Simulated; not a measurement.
Method: DFT PBE, scalar-relativistic, plane waves, PAW, and for the lanthanide a 4f-in-core norm-conserving potential. All cells share a 690 eV cutoff and Γ-centred k meshes spaced at most about 0.3 Å⁻¹ (about 0.25 or finer for metals, 2π included). No spin polarisation.

These are static total energies at zero pressure.

**Question.** Order these relaxed structures of Na4TmSb by energy, lowest first, with the energy over the lowest of them.
A.

```cif
data_structure
_symmetry_space_group_name_H-M 'F-43m'
_symmetry_Int_Tables_number 216
_cell_length_a 8.8610
_cell_length_b 8.8610
_cell_length_c 8.8610
_cell_angle_alpha 90.000
_cell_angle_beta 90.000
_cell_angle_gamma 90.000
_cell_volume 695.74
loop_
_atom_site_label
_atom_site_type_symbol
_atom_site_symmetry_multiplicity
_atom_site_Wyckoff_symbol
_atom_site_fract_x
_atom_site_fract_y
_atom_site_fract_z
_atom_site_occupancy
Na1 Na 16 e 0.87521 0.37521 0.87521 1
Tm1 Tm 4 a 0.00000 0.00000 0.00000 1
Sb1 Sb 4 d 0.25000 0.25000 0.75000 1
```

B.

```cif
data_structure
_symmetry_space_group_name_H-M 'P4/mmm'
_symmetry_Int_Tables_number 123
_cell_length_a 9.1821
_cell_length_b 9.1821
_cell_length_c 3.2546
_cell_angle_alpha 90.000
_cell_angle_beta 90.000
_cell_angle_gamma 90.000
_cell_volume 274.40
loop_
_atom_site_label
_atom_site_type_symbol
_atom_site_symmetry_multiplicity
_atom_site_Wyckoff_symbol
_atom_site_fract_x
_atom_site_fract_y
_atom_site_fract_z
_atom_site_occupancy
Na1 Na 4 k 0.26673 0.26673 0.50000 1
Tm1 Tm 1 b 0.00000 0.00000 0.50000 1
Sb1 Sb 1 d 0.50000 0.50000 0.50000 1
```

C.

```cif
data_structure
_symmetry_space_group_name_H-M 'P4/mmm'
_symmetry_Int_Tables_number 123
_cell_length_a 5.0601
_cell_length_b 5.0601
_cell_length_c 9.2960
_cell_angle_alpha 90.000
_cell_angle_beta 90.000
_cell_angle_gamma 90.000
_cell_volume 238.02
loop_
_atom_site_label
_atom_site_type_symbol
_atom_site_symmetry_multiplicity
_atom_site_Wyckoff_symbol
_atom_site_fract_x
_atom_site_fract_y
_atom_site_fract_z
_atom_site_occupancy
Na1 Na 4 i 0.50000 0.00000 0.18701 1
Tm1 Tm 1 b 0.00000 0.00000 0.50000 1
Sb1 Sb 1 c 0.50000 0.50000 0.00000 1
```

**Answer.** A (0 meV/atom), C (139 meV/atom), B (241 meV/atom). Forms: A F-43m; C P4/mmm; B P4/mmm. Counting Na or Tm atoms around Sb (for each partner element, those within 1.25 times its shortest distance or 1.15 times the sum of covalent radii, where it is the nearest in units of that sum or under 1.3): A has Sb 16; C has Sb 8; B has Sb 4. All come from invented guesses. The lowest form computed isn't among them: it has space group P6/mmm (No. 191), 28.6 Å³/atom and lies 266 meV/atom below the best shown. Even the lowest of the cells shown lies +0.14 eV/atom against the elements.

These runs have no spin–orbit coupling, which can matter for Sb. Cells relaxed within their symmetry can be saddle points. Some structure types and database cells were kept out of the candidates from the start, so a known form may be missing.

The lanthanide is trivalent by construction, without f bands, f moments or other valences. The reference runs of the other elements, and any phases without the lanthanide, used 420 eV, which shifts energies against them by under 10 meV/atom. The lanthanide's reference is the lowest of its hcp, dhcp and fcc cells.
